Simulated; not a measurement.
# ZrS2: the cell at several levels of theory

One table from this session's results is given with a row withheld; the runs are named, their logs left out.

Program: an electronic-structure code. PAW datasets, plane waves, zero pressure. All values are calculated for a non-magnetic cell, which may be hypothetical.

## The system as given

This is the cell as the run starts from it, not yet at rest; its lengths are not the crystal's.

The symmetry is Fm-3m (No. 225, cubic); a = 6.873 Å in the conventional setting, 27.06 Å³ an atom. Around Zr lie 8 S at 2.98 Å; around S lie 4 Zr at 2.98 Å.

Structure file:

Space group Fm-3m (No. 225). a = 6.873 Å, b = 6.873 Å, c = 6.873 Å, α = 90.00°, β = 90.00°, γ = 90.00°
```tsv
atom	site	symmetry	x	y	z
Zr	4a	m-3m	0.0000	0.0000	0.0000
S	8c	-43m	0.2500	0.7500	0.7500
```

The first run:

input.yaml

```yaml
crystal:
  lattice:
    - [0.0, 3.4365475735, 3.4365475735]
    - [3.4365475735, 0.0, 3.4365475735]
    - [3.4365475735, 3.4365475735, 0.0]
  atoms:
    - { symbol: Zr, position: [0.0, 0.0, 0.0] }
    - { symbol: S, position: [0.25, 0.25, 0.25] }
    - { symbol: S, position: [0.75, 0.75, 0.75] }
kpoints:
  mp_grid: { grid: [6, 6, 6] }
hamiltonian:
  xc: pbe
scf:
  occupations: { method: fermi_dirac, width: 0.02 }
relax:
  f_tol: 0.005
  cell: {}
```

On the command line:

```
$ dft run input.yaml --threads 2 --pin off --max-ram 2211MiB --backend cpu --events-out ev --progress --plain --runs-dir out
```

Among the steps run: Relaxation with PBE; Relaxing with r2SCAN; PBEsol: cell and atoms; LDA: cell and atoms; Relaxing with HSE06.

One of the session's tables, all rows but one given; the rest of the session is left out.

```
 level  a (Å)  volume (Å³/atom)
   PBE  6.262            20.459
r2SCAN  6.257            20.411
PBEsol  6.187            19.733
   LDA      ?                 ?
 HSE06  6.232            20.173
```

Q: Estimate the row for LDA from the others.

**Answer.** a (Å): 6.143; volume (Å³/atom): 19.319. In the column «a (Å)» it is the lowest.

LDA gives the smallest cell and PBE the largest; they differ by 5.9 % in volume, a mean of 1.9 % in length. The meshes differ: PBE 6×6×6, r2SCAN 6×6×6, PBEsol 6×6×6, LDA 6×6×6, HSE06 4×4×4.

Wall-clock times with 3 atoms in the input: LDA relaxation, 7.4 s; PBEsol relaxation, 7.8 s; PBE relaxation, 15 s; r2SCAN relaxation, 21 s; HSE06 relaxation, 1.7 min. They ran on 2 threads of AMD EPYC (Zen 3). This isn't a like-for-like benchmark. The hosts were shared, so the times are rough. The program was a development build.
